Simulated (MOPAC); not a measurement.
# PM7 on ZnSnN2: a test of settings

Aim: start from a run with usual settings and see what each changed setting does to the results.

Program: MOPAC 23.2.5. Level of theory: PM7, atoms fixed, no spin polarisation. These are calculated values, not measurements.

## 1. Starting point

Symmetry: P3m1, No. 156, trigonal system. Conventional cell: a = 3.388 Å, b = 3.388 Å, c = 5.465 Å, α = 90.00°, β = 90.00°, γ = 120.00°. Around Zn (site symmetry 3m) lie 4 N at 2.03 to 2.10 Å. Around Sn (site symmetry 3m) lie 4 N at 2.02 to 2.11 Å. N (site symmetry 3m) has 1 Zn at 2.10 Å and 3 Sn at 2.11 Å as nearest neighbours. N (site symmetry 3m) is surrounded by 1 Sn at 2.02 Å and 3 Zn at 2.03 Å.

As a file:

```cif
data_structure
_symmetry_space_group_name_H-M 'P3m1'
_symmetry_Int_Tables_number 156
_cell_length_a 3.3885
_cell_length_b 3.3885
_cell_length_c 5.4646
_cell_angle_alpha 90.000
_cell_angle_beta 90.000
_cell_angle_gamma 120.000
_cell_volume 54.34
loop_
_atom_site_label
_atom_site_type_symbol
_atom_site_symmetry_multiplicity
_atom_site_Wyckoff_symbol
_atom_site_fract_x
_atom_site_fract_y
_atom_site_fract_z
_atom_site_occupancy
Zn1 Zn 1 b 0.33333 0.66667 0.98423 1
Sn1 Sn 1 c 0.66667 0.33333 0.51410 1
N1 N 1 b 0.33333 0.66667 0.36853 1
N2 N 1 c 0.66667 0.33333 0.88313 1
```

The structure type (II-IV-V2 ordering on wurtzite lattice) is imposed and need not be the compound's stable one.

## 2. The reference run

The gap of PM6 and PM7 is a difference of Hartree-Fock-like orbital energies, with no screening; it often comes out too large, and it hangs on the parameters.

The input, run.mop:

```
PM7 1SCF GRADIENTS AUX(PRECISION=6) THREADS=1
crystal as a cluster of 3x3x2 conventional cells

Zn -0.000000 1 1.956333 1 10.842977 1
Sn 1.694234 1 0.978167 1 2.809348 1
N -0.000000 1 1.956333 1 2.013880 1
N 1.694234 1 0.978167 1 4.825949 1
Zn -0.000000 1 1.956333 1 5.378403 1
Sn 1.694234 1 0.978167 1 8.273923 1
N -0.000000 1 1.956333 1 7.478454 1
N 1.694234 1 0.978167 1 10.290524 1
Zn -1.694234 1 4.890833 1 10.842977 1
Sn -0.000000 1 3.912666 1 2.809348 1
N -1.694234 1 4.890833 1 2.013880 1
N -0.000000 1 3.912666 1 4.825949 1
Zn -1.694234 1 4.890833 1 5.378403 1
Sn -0.000000 1 3.912666 1 8.273923 1
N -1.694234 1 4.890833 1 7.478454 1
N -0.000000 1 3.912666 1 10.290524 1
Zn -3.388468 1 7.825333 1 10.842977 1
Sn -1.694234 1 6.847166 1 2.809348 1
N -3.388468 1 7.825333 1 2.013880 1
N -1.694234 1 6.847166 1 4.825949 1
Zn -3.388468 1 7.825333 1 5.378403 1
Sn -1.694234 1 6.847166 1 8.273923 1
N -3.388468 1 7.825333 1 7.478454 1
N -1.694234 1 6.847166 1 10.290524 1
Zn 3.388468 1 1.956333 1 10.842977 1
Sn 5.082703 1 0.978167 1 2.809348 1
N 3.388468 1 1.956333 1 2.013880 1
N 5.082703 1 0.978167 1 4.825949 1
Zn 3.388468 1 1.956333 1 5.378403 1
Sn 5.082703 1 0.978167 1 8.273923 1
N 3.388468 1 1.956333 1 7.478454 1
N 5.082703 1 0.978167 1 10.290524 1
Zn 1.694234 1 4.890833 1 10.842977 1
Sn 3.388468 1 3.912666 1 2.809348 1
N 1.694234 1 4.890833 1 2.013880 1
N 3.388468 1 3.912666 1 4.825949 1
Zn 1.694234 1 4.890833 1 5.378403 1
Sn 3.388468 1 3.912666 1 8.273923 1
N 1.694234 1 4.890833 1 7.478454 1
N 3.388468 1 3.912666 1 10.290524 1
Zn -0.000000 1 7.825333 1 10.842977 1
Sn 1.694234 1 6.847166 1 2.809348 1
N -0.000000 1 7.825333 1 2.013880 1
N 1.694234 1 6.847166 1 4.825949 1
Zn -0.000000 1 7.825333 1 5.378403 1
Sn 1.694234 1 6.847166 1 8.273923 1
N -0.000000 1 7.825333 1 7.478454 1
N 1.694234 1 6.847166 1 10.290524 1
Zn 6.776937 1 1.956333 1 10.842977 1
Sn 8.471171 1 0.978167 1 2.809348 1
N 6.776937 1 1.956333 1 2.013880 1
N 8.471171 1 0.978167 1 4.825949 1
Zn 6.776937 1 1.956333 1 5.378403 1
Sn 8.471171 1 0.978167 1 8.273923 1
N 6.776937 1 1.956333 1 7.478454 1
N 8.471171 1 0.978167 1 10.290524 1
Zn 5.082703 1 4.890833 1 10.842977 1
Sn 6.776937 1 3.912666 1 2.809348 1
N 5.082703 1 4.890833 1 2.013880 1
N 6.776937 1 3.912666 1 4.825949 1
Zn 5.082703 1 4.890833 1 5.378403 1
Sn 6.776937 1 3.912666 1 8.273923 1
N 5.082703 1 4.890833 1 7.478454 1
N 6.776937 1 3.912666 1 10.290524 1
Zn 3.388468 1 7.825333 1 10.842977 1
Sn 5.082703 1 6.847166 1 2.809348 1
N 3.388468 1 7.825333 1 2.013880 1
N 5.082703 1 6.847166 1 4.825949 1
Zn 3.388468 1 7.825333 1 5.378403 1
Sn 5.082703 1 6.847166 1 8.273923 1
N 3.388468 1 7.825333 1 7.478454 1
N 5.082703 1 6.847166 1 10.290524 1
Tv 10.165405 1 0.000000 1 0.000000 1
Tv -5.082703 1 8.803499 1 0.000000 1
Tv 0.000000 1 0.000000 1 10.929149 1
```

Run with:

```
$ mopac run.mop
```

Standard output, cut to the lines that bear on the results:

```text
[...]
           Empirical Formula: N36 Zn18 Sn18  =    72 atoms
[...]
     SCF FIELD WAS ACHIEVED
[...]
                                                       MOPAC v23.2.5 Linux
          FINAL HEAT OF FORMATION =       3759.63722 KCAL/MOL =   15730.32213 KJ/MOL
          H.o.F. per unit cell    =        208.86873 KCAL, for 18 unit cells, unit cell = N2 Zn1 Sn1
          GRADIENT NORM           =       2042.64659          =       240.72822 PER ATOM
          IONIZATION POTENTIAL    =          3.072635 EV
          HOMO LUMO ENERGIES (EV) =         -3.073 -0.569
          NO. OF FILLED LEVELS    =        144
          MOLECULAR WEIGHT        =       3817.5012         POINT GROUP:  Cs
          VOLUME OF UNIT CELL     =        978.062 CUBIC ANGSTROMS
          DENSITY                 =          6.481 GRAMS/CC
                              A   =         10.165 ANGSTROMS
                              B   =         10.165 ANGSTROMS
                              C   =         10.929 ANGSTROMS
[...]
                             CARTESIAN COORDINATES
   1   Zn       -0.000000000     1.956333000    10.842977000
   2   Sn        1.694234000     0.978167000     2.809348000
   3    N       -0.000000000     1.956333000     2.013880000
   4    N        1.694234000     0.978167000     4.825949000
   5   Zn       -0.000000000     1.956333000     5.378403000
   6   Sn        1.694234000     0.978167000     8.273923000
   7    N       -0.000000000     1.956333000     7.478454000
   8    N        1.694234000     0.978167000    10.290524000
   9   Zn       -1.694234000     4.890833000    10.842977000
  10   Sn       -0.000000000     3.912666000     2.809348000
  11    N       -1.694234000     4.890833000     2.013880000
  12    N       -0.000000000     3.912666000     4.825949000
  13   Zn       -1.694234000     4.890833000     5.378403000
[...]
              NET ATOMIC CHARGES AND DIPOLE CONTRIBUTIONS
  ATOM NO.   TYPE          CHARGE      No. of ELECS.   s-Pop       p-Pop
    1         Zn           0.717077        1.2829     0.75510     0.52783
    2         Sn           1.267272        2.7327     0.79682     1.93591
    3          N          -1.009575        6.0096     1.72482     4.28475
    4          N          -0.974499        5.9745     1.75911     4.21539
    5         Zn           0.717100        1.2829     0.75502     0.52788
    6         Sn           1.267287        2.7327     0.79676     1.93595
    7          N          -1.009459        6.0095     1.72484     4.28462
    8          N          -0.974336        5.9743     1.75918     4.21516
    9         Zn           0.717037        1.2830     0.75517     0.52779
   10         Sn           1.267245        2.7328     0.79682     1.93593
   11          N          -1.010005        6.0100     1.72482     4.28518
   12          N          -0.974506        5.9745     1.75911     4.21539
[...]
 * JOB ENDED NORMALLY *
[...]
```

It took 18 s on 1 thread of Arm Neoverse V2, shared host; peak memory 0.028 GiB.

Gap 2.50 eV. The 72 atoms of the cluster fold only a few k-points onto the zone centre, so gap and energy may not be converged in the cluster's size. The energy is far off (a heat of formation of +52 kcal/mol an atom): the parameters don't suit this compound.

## 3. Change: method = MNDOD

Changes to run.mop since step 2:

```diff
@@ -1,2 +1,2 @@
-PM7 1SCF GRADIENTS AUX(PRECISION=6) THREADS=1
+MNDOD 1SCF GRADIENTS AUX(PRECISION=6) THREADS=1
 crystal as a cluster of 3x3x2 conventional cells
```

Run with:

```
$ mopac run.mop
```

Standard output:

```text
[... start of the log left out ...]
    65        Zn          3.3885      7.8253     10.8430
    66        Sn          5.0827      6.8472      2.8093
    67         N          3.3885      7.8253      2.0139
    68         N          5.0827      6.8472      4.8259
    69        Zn          3.3885      7.8253      5.3784
    70        Sn          5.0827      6.8472      8.2739
    71         N          3.3885      7.8253      7.4785
    72         N          5.0827      6.8472     10.2905

  N: (MNDO): M.J.S. DEWAR, W. THIEL, J. AM. CHEM. SOC., 99, 4899, (1977)
 Zn: (MNDO/d): W.THIEL AND A.A.VOITYUK, J. PHYS. CHEM., 100, 616 (1996)
 DATA ARE NOT AVAILABLE FOR ELEMENT NO. 50

          SOME ELEMENTS HAVE BEEN SPECIFIED FOR WHICH
          NO PARAMETERS ARE AVAILABLE.  CALCULATION STOPPED.

          Parameters for some elements are missing

           Empirical Formula: N36 Zn18 Sn18  =    72 atoms

 ******************************************************************************
 *                                                                            *
 *     Error and normal termination messages reported in this calculation     *
 *                                                                            *
 * Parameters for some elements are missing                                   *
 * JOB ENDED NORMALLY                                                         *
 *                                                                            *
 ******************************************************************************

 TOTAL JOB TIME:             0.01 SECONDS

 == MOPAC DONE ==
```

Wall time 0.04 s (1 thread of Arm Neoverse V2, shared host); peak memory 0.013 GiB.

The program refused the job: «Parameters for some elements are missing».

## 4. Change: method = MNDO

Changes to run.mop since step 3:

```diff
@@ -1,2 +1,2 @@
-MNDOD 1SCF GRADIENTS AUX(PRECISION=6) THREADS=1
+MNDO 1SCF GRADIENTS AUX(PRECISION=6) THREADS=1
 crystal as a cluster of 3x3x2 conventional cells
```

Run with:

```
$ mopac run.mop
```

Standard output, cut to the lines that bear on the results:

```text
[...]
           Empirical Formula: N36 Zn18 Sn18  =    72 atoms
[...]
     SCF FIELD WAS ACHIEVED
[...]
                                                       MOPAC v23.2.5 Linux
          FINAL HEAT OF FORMATION =       1660.21176 KCAL/MOL =    6946.32602 KJ/MOL
          H.o.F. per unit cell    =         92.23399 KCAL, for 18 unit cells, unit cell = N2 Zn1 Sn1
          GRADIENT NORM           =        217.03562          =       25.57789 PER ATOM
          IONIZATION POTENTIAL    =          8.103448 EV
          HOMO LUMO ENERGIES (EV) =         -8.103 -3.559
          NO. OF FILLED LEVELS    =        144
          MOLECULAR WEIGHT        =       3817.5012         POINT GROUP:  Cs
          VOLUME OF UNIT CELL     =        978.062 CUBIC ANGSTROMS
          DENSITY                 =          6.481 GRAMS/CC
                              A   =         10.165 ANGSTROMS
                              B   =         10.165 ANGSTROMS
                              C   =         10.929 ANGSTROMS
[...]
              NET ATOMIC CHARGES AND DIPOLE CONTRIBUTIONS
  ATOM NO.   TYPE          CHARGE      No. of ELECS.   s-Pop       p-Pop
    1         Zn           0.428050        1.5719     0.52608     1.04587
    2         Sn           0.567959        3.4320     1.44422     1.98782
    3          N          -0.452750        5.4528     1.64064     3.81211
    4          N          -0.542691        5.5427     1.64973     3.89296
    5         Zn           0.428017        1.5720     0.52612     1.04587
    6         Sn           0.568054        3.4319     1.44407     1.98787
    7          N          -0.452785        5.4528     1.64052     3.81227
    8          N          -0.542613        5.5426     1.64974     3.89288
    9         Zn           0.428282        1.5717     0.52597     1.04575
   10         Sn           0.567843        3.4322     1.44425     1.98791
   11          N          -0.453601        5.4536     1.64050     3.81310
   12          N          -0.542569        5.5426     1.64975     3.89282
[...]
 * JOB ENDED NORMALLY *
[...]
```

It took 3.3 s on 1 thread of Arm Neoverse V2, shared host; peak memory 0.028 GiB.

Totals of another method or basis aren't compared here. The energy is far off (a heat of formation of +23 kcal/mol an atom): the parameters don't suit this compound.

## 5. Change: method = AM1

Changes to run.mop since step 4:

```diff
@@ -1,2 +1,2 @@
-MNDO 1SCF GRADIENTS AUX(PRECISION=6) THREADS=1
+AM1 1SCF GRADIENTS AUX(PRECISION=6) THREADS=1
 crystal as a cluster of 3x3x2 conventional cells
```

Run with:

```
$ mopac run.mop
```

Standard output, cut to the lines that bear on the results:

```text
[...]
           Empirical Formula: N36 Zn18 Sn18  =    72 atoms
[...]
     SCF FIELD WAS ACHIEVED
[...]
                                                       MOPAC v23.2.5 Linux
          FINAL HEAT OF FORMATION =       1854.61488 KCAL/MOL =    7759.70867 KJ/MOL
          H.o.F. per unit cell    =        103.03416 KCAL, for 18 unit cells, unit cell = N2 Zn1 Sn1
          GRADIENT NORM           =        635.75552          =       74.92451 PER ATOM
          IONIZATION POTENTIAL    =          2.576862 EV
          HOMO LUMO ENERGIES (EV) =         -2.577  3.858
          NO. OF FILLED LEVELS    =        144
          MOLECULAR WEIGHT        =       3817.5012         POINT GROUP:  Cs
          VOLUME OF UNIT CELL     =        978.062 CUBIC ANGSTROMS
          DENSITY                 =          6.481 GRAMS/CC
                              A   =         10.165 ANGSTROMS
                              B   =         10.165 ANGSTROMS
                              C   =         10.929 ANGSTROMS
[...]
              NET ATOMIC CHARGES AND DIPOLE CONTRIBUTIONS
  ATOM NO.   TYPE          CHARGE      No. of ELECS.   s-Pop       p-Pop
    1         Zn           0.482213        1.5178     0.56224     0.95555
    2         Sn           1.653454        2.3465     1.17412     1.17243
    3          N          -1.164251        6.1643     1.61492     4.54933
    4          N          -0.970636        5.9706     1.58994     4.38070
    5         Zn           0.482154        1.5178     0.56228     0.95557
    6         Sn           1.654011        2.3460     1.17382     1.17217
    7          N          -1.164506        6.1645     1.61486     4.54964
    8          N          -0.970707        5.9707     1.58991     4.38079
    9         Zn           0.482383        1.5176     0.56222     0.95539
   10         Sn           1.652782        2.3472     1.17433     1.17289
   11          N          -1.165609        6.1656     1.61475     4.55086
   12          N          -0.970355        5.9704     1.58998     4.38037
[...]
 * JOB ENDED NORMALLY *
[...]
```

It took 3 s on 1 thread of Arm Neoverse V2, shared host; peak memory 0.028 GiB.

Totals of another method or basis aren't compared here. The energy is far off (a heat of formation of +26 kcal/mol an atom): the parameters don't suit this compound.

## 6. Change: method = PM6-D3H4

Changes to run.mop since step 5:

```diff
@@ -1,2 +1,2 @@
-AM1 1SCF GRADIENTS AUX(PRECISION=6) THREADS=1
+PM6-D3H4 1SCF GRADIENTS AUX(PRECISION=6) THREADS=1
 crystal as a cluster of 3x3x2 conventional cells
```

Run with:

```
$ mopac run.mop
```

Standard output, cut to the lines that bear on the results:

```text
[...]
           Empirical Formula: N36 Zn18 Sn18  =    72 atoms
[...]
     SCF FIELD WAS ACHIEVED
[...]
                                                       MOPAC v23.2.5 Linux
          FINAL HEAT OF FORMATION =        956.54129 KCAL/MOL =    4002.16877 KJ/MOL
          H.o.F. per unit cell    =         53.14118 KCAL, for 18 unit cells, unit cell = N2 Zn1 Sn1
          GRADIENT NORM           =        414.98837          =       48.90685 PER ATOM
          IONIZATION POTENTIAL    =          5.381800 EV
          HOMO LUMO ENERGIES (EV) =         -5.382 -2.544
          NO. OF FILLED LEVELS    =        144
          MOLECULAR WEIGHT        =       3817.5012         POINT GROUP:  Cs
          VOLUME OF UNIT CELL     =        978.062 CUBIC ANGSTROMS
          DENSITY                 =          6.481 GRAMS/CC
                              A   =         10.165 ANGSTROMS
                              B   =         10.165 ANGSTROMS
                              C   =         10.929 ANGSTROMS
[...]
              NET ATOMIC CHARGES AND DIPOLE CONTRIBUTIONS
  ATOM NO.   TYPE          CHARGE      No. of ELECS.   s-Pop       p-Pop
    1         Zn           0.078784        1.9212     0.99122     0.93000
    2         Sn           1.451384        2.5486     1.08854     1.46008
    3          N          -0.942297        5.9423     1.73197     4.21032
    4          N          -0.560902        5.5609     1.67771     3.88319
    5         Zn           0.077029        1.9230     0.99556     0.92741
    6         Sn           1.468727        2.5313     1.09038     1.44089
    7          N          -0.969617        5.9696     1.72769     4.24193
    8          N          -0.602548        5.6025     1.66244     3.94011
    9         Zn           0.079008        1.9210     0.99125     0.92975
   10         Sn           1.451245        2.5488     1.08858     1.46017
   11          N          -0.942742        5.9427     1.73199     4.21076
   12          N          -0.560928        5.5609     1.67776     3.88316
[...]
 * JOB ENDED NORMALLY *
[...]
```

Run time: 40 s. Hardware: 1 thread of Arm Neoverse V2, shared host; peak memory 0.043 GiB.

Totals of another method or basis aren't compared here.

(Continued in part 2 of 2.)
